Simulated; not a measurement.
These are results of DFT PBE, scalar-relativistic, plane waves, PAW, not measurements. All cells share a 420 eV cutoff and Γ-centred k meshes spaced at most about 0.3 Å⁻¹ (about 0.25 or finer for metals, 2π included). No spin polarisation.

These are static total energies at zero pressure.

Two relaxed structures of Ba₃Sc:

A.

```
Ba Sc
1.0
     6.58053    0.00000    0.00000
    -3.29026    5.69890    0.00000
     0.00000    0.00000    6.70249
Ba Sc
3 1
Direct
  0.00000 0.00000 0.50000
  0.33333 0.66667 0.00000
  0.66667 0.33333 0.00000
  0.00000 0.00000 0.00000
```

B.

```
Ba Sc
1.0
     5.81644    0.00000    0.00000
     0.00000    5.81644    0.00000
     0.00000    0.00000    5.81644
Ba Sc
3 1
Direct
  0.00000 0.50000 0.50000
  0.50000 0.00000 0.50000
  0.50000 0.50000 0.00000
  0.00000 0.00000 0.00000
```

Task: Which is lower in energy, and by how much?

Result: B is lower, by 278 meV/atom. A has the Li3N type, space group P6/mmm (No. 191), 62.8 Å³/atom and no gap on its mesh; B has the Cu3Au (L1_2) type, space group Pm-3m (No. 221), 49.2 Å³/atom and no gap. Counting all near atoms (those within 1.25 times the shortest distance at each site; a plus sign parts nearer from farther groups; a slash parts the counts of unlike sites), A has Ba 2/6, Sc 2+6 and B has Ba 12, Sc 12. The denser one is the lower, and pressure would at first widen the difference. Even the lower one lies +0.32 eV/atom against the reference forms of the elements (uncorrected), so neither is stable at this level. In A, Ba on a site of symmetry 6/mmm has 2 Sc at 3.35 Å; Ba on a site of symmetry -6m2 has 3 Ba at 3.80 Å and 3 Sc at 3.80 Å; Sc is surrounded by 2 Ba at 3.35 Å and 6 Ba at 3.80 Å. In B, Ba is surrounded by 4 Sc at 4.11 Å and 8 Ba at 4.11 Å; Sc has 12 Ba at 4.11 Å. Both come from invented guesses. The lowest form computed isn't among them: it has the BiF3 (D0_3) type, space group Fm-3m (No. 225), 48.3 Å³/atom and lies 30 meV/atom below the best shown.

Cells relaxed within their symmetry can be saddle points. Some candidate types were left out of the draw beforehand, so a known form may be missing.
